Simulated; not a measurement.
## Rb₂SeBr₆, single run

Launch command:

```bash
dft run input.yaml --threads 1 --pin off --max-ram 2560MiB --backend cpu --events-out ev --progress --plain --runs-dir out
```

The input file (plane waves):

```yaml
crystal:
  lattice:
    - [0.0, 5.094562, 5.094562]
    - [5.094562, 0.0, 5.094562]
    - [5.094562, 5.094562, 0.0]
  atoms:
    - { symbol: Se, position: [0.0, 0.0, 0.0] }
    - { symbol: Rb, position: [0.25, 0.25, 0.25] }
    - { symbol: Rb, position: [0.75, 0.75, 0.75] }
    - { symbol: Br, position: [0.76, 0.24, 0.24] }
    - { symbol: Br, position: [0.24, 0.76, 0.24] }
    - { symbol: Br, position: [0.24, 0.76, 0.76] }
    - { symbol: Br, position: [0.76, 0.24, 0.76] }
    - { symbol: Br, position: [0.24, 0.24, 0.76] }
    - { symbol: Br, position: [0.76, 0.76, 0.24] }
  symmetry: { tolerance: 0.0003 }
kpoints:
  mp_grid: { grid: [3, 3, 3], shift: [0, 0, 0] }
magnetization:
  spin_polarized: false
scf:
  occupations: { method: cold, width: 0.01 }
hamiltonian:
  pseudopotentials: { kind: paw }
  xc: revpbe
  dispersion: d3bjatm
basis:
  ecutwfc: 420
output:
  forces: true
  stress: true
  eigenvalues: true
```

Origin of the cell: a known structure type with other elements, at an estimated volume, so it need not be a known compound.

Output (shortened):

```
Pseudopotentials: kind: paw
Pseudopotential: Se, paw, valence charge 16, recommended cutoff 420 eV (normal), Se.paw
Pseudopotential: Rb, paw, valence charge 9, recommended cutoff 420 eV (normal), Rb.paw
Pseudopotential: Br, paw, valence charge 7, recommended cutoff 420 eV (normal), Br.paw
Functional definition: revPBE
  exchange = pbe_x(kappa = kappa, mu = beta*pi^2/3)
  correlation = pbe_c(beta = beta)
Crystal: 9 atoms, lattice volume = 264.454 Å³
Basis set: ecut = 420 eV, 5065 PW (Γ), exchange–correlation on 100×100×100 points (8 copies of the dense FFT grid, shifted against one another)
Bands: 47, of which v1, the nominal top of the filled ones, is band 38 counted from 1 (37 counted from 0)
Symmetry: 48 space group operations
Space group: Fm-3m (ITA 225), of the structure as read, at distance tolerance 1.9e-3 Å
[… 10 lines left out …]
Initial density: superposition of atomic densities (neutral atoms: chi_scale 0, normalization atom), corrected by the library's trained network
Functional: x = revpbe(κ = 1.245, μ = 0.219515), c = pbe(β = 0.066725)
SCF iter   1: F=—  HF=-28755.088515 eV  Δρ=1.68e-3  dr2=7.14e-3
SCF iter   2: F=—  HF=-28755.093822 eV  S|Δr|=    0.00e0  Δρ=9.43e-4  dr2=3.08e-3  defer=11
SCF iter   3: F=—  HF=-28755.094398 eV  S|Δr|=    0.00e0  Δρ=4.45e-4  dr2=6.49e-4  defer=7
SCF iter   4: F=—  HF=-28755.094698 eV  S|Δr|=    0.00e0  Δρ=1.13e-4  dr2=4.70e-5  defer=7
SCF iter   5: F=—  HF=-28755.094562 eV  S|Δr|=    0.00e0  Δρ=6.30e-5  dr2=2.49e-5  defer=7
SCF iter   6: F=—  HF=-28755.094572 eV  S|Δr|=    0.00e0  Δρ=1.54e-5  dr2=7.58e-7  defer=7
SCF iter   7: F=-28755.094574 eV  HF=-28755.094574 eV  S|Δr|=    0.00e0  Δρ=4.39e-6  dr2=9.12e-8
SCF 1 converged in 7 iterations: F = -28755.094574 eV  dr2 = 9.12e-8
SCF converged after 7 iterations
Stability not checked: this state was not tested for a lower state beside it, because cold or Methfessel-Paxton smearing, or corrected tetrahedra, fill the levels in a way that the test cannot read (fill_not_monotonic; […]
Free energy (F): -28755.094574 eV
Harris-Foulkes:  -28755.094574 eV  (|F-HF|=4.90e-9)
Internal energy: -28755.094574 eV  (E = F + TS)
E sigma→0 (E₀):  -28755.094574 eV
Fermi energy:    5.286824 eV
--- Per-component energies (eV) ---
  E_band       = -657.721619
  E_kinetic    = 1314.075574
  E_local      = -5902.517856  (includes V_loc(G=0)·N_el)
  E_nonlocal   = 175.303626
  E_hartree    = 2340.636365
  E_xc         = -1960.316879
  E_vxc        = -998.300522  (∫ρ·V_xc dr)
  E_paw        = -20667.434001  (= ΣΔE_a)
  E_vpaw       = 72.457354  (= ΣTr[D̂ρ^β])
  E_aug_tail   = -0.000581  (compensation charges beyond the density's cutoff)
  E_ewald      = -4049.855985
  E_disp       = -4.436892  (pairwise vdW)
  E_core_change = -0.547944  (= ΣΔE_core)
  E_smearing   = -0.000000  (= −TS)
  Σ components = -28755.094574   (vs F -28755.094574, Δ=0.00e0)
--- Forces (eV/Å), atoms counted from 1 ---
  atom   1  Se     0.000000    -0.000000    -0.000000
  atom   2  Rb    -0.000000     0.000000     0.000000
  atom   3  Rb    -0.000000    -0.000000     0.000000
  atom   4  Br     1.521805    -0.000000    -0.000000
  atom   5  Br    -0.000000     1.521805     0.000000
  atom   6  Br    -1.521805     0.000000     0.000000
  atom   7  Br    -0.000000    -1.521805    -0.000000
  atom   8  Br     0.000000    -0.000000     1.521805
  atom   9  Br    -0.000000     0.000000    -1.521805
  max |Σ_I F_I| component: 2.22e-16 eV/Å
--- Stress (GPa, compression-positive) ---
        5.762297      -0.000000       0.000000
       -0.000000       5.762297       0.000000
       -0.000000      -0.000000       5.762297
  P = ⅓ Tr σ = 5.7623 GPa (57.623 kbar)
```

Caveats: forces of this functional can be a tenth off on datasets made under PBE.

It ran for 2.2 s on 1 thread of Intel(R) Xeon(R) 6975P-C (Granite Rapids), with other jobs on the host, peak memory 0.5 GiB, from the program's own first density.
